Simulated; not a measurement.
Theory: DFT PBE, scalar-relativistic, plane waves, PAW. All cells share a 420 eV cutoff and Γ-centred k meshes spaced at most about 0.3 Å⁻¹ (about 0.25 or finer for metals, 2π included). No spin polarisation in the final relaxations.

These are static total energies at zero pressure.

Two forms of PtF₂ were relaxed alike.

1.

```
CELL_PARAMETERS angstrom
4.82007 0.00000 0.00000
0.00000 4.82007 0.00000
0.00000 0.00000 3.79643
ATOMIC_POSITIONS crystal
Pt 0.00000 0.00000 0.00000
Pt 0.50000 0.50000 0.50000
F 0.30200 0.30200 0.00000
F 0.19800 0.80200 0.50000
F 0.69800 0.69800 0.00000
F 0.80200 0.19800 0.50000
```

2.

```
CELL_PARAMETERS angstrom
0.00000 4.86888 4.86888
4.86888 0.00000 4.86888
4.86888 4.86888 0.00000
ATOMIC_POSITIONS crystal
Pt 0.25000 0.25000 0.25000
Pt 0.00000 0.00000 0.00000
F 0.12500 0.12500 0.62500
F 0.12500 0.62500 0.12500
F 0.12500 0.12500 0.12500
F 0.62500 0.12500 0.12500
```

Question: Which is lower in energy, and by how much?

Answer: Cell 1 is lower, by 0.31 eV/atom. Cell 1 has the rutile type, space group P4_2/mnm (No. 136), 14.7 Å³/atom and no gap on its mesh; cell 2 has the beta-cristobalite type, space group Fd-3m (No. 227), 38.5 Å³/atom and no gap. Counting F atoms around Pt (those within 1.25 times the shortest such distance or 1.15 times the sum of covalent radii; a plus sign parts nearer from farther groups), cell 1 has Pt 2+4 and cell 2 has Pt 4. The denser one is the lower, and pressure would at first widen the difference. In cell 1, around Pt lie 2 F at 2.06 Å and 4 F at 2.33 Å; F has 1 Pt at 2.06 Å and 2 Pt at 2.33 Å. In cell 2, Pt is surrounded by 4 F at 2.11 Å; F is surrounded by 2 Pt at 2.11 Å. Both come from invented guesses.

Spin–orbit coupling, which can matter for Pt, is left out. Cells relaxed within their symmetry can be saddle points.

Time and hardware: of two of the runs behind this (PBE cell relaxation; inputs of 6 atoms), the shorter took 47 s of wall time and the longer 2.3 min, on one thread of Arm Neoverse V1. Launch command: `dft run input.yaml --threads 1 --pin off --max-ram 2560MiB --backend cpu --events-out ev --progress --plain --runs-dir out`. The hosts were shared with other jobs. The program was a development build.
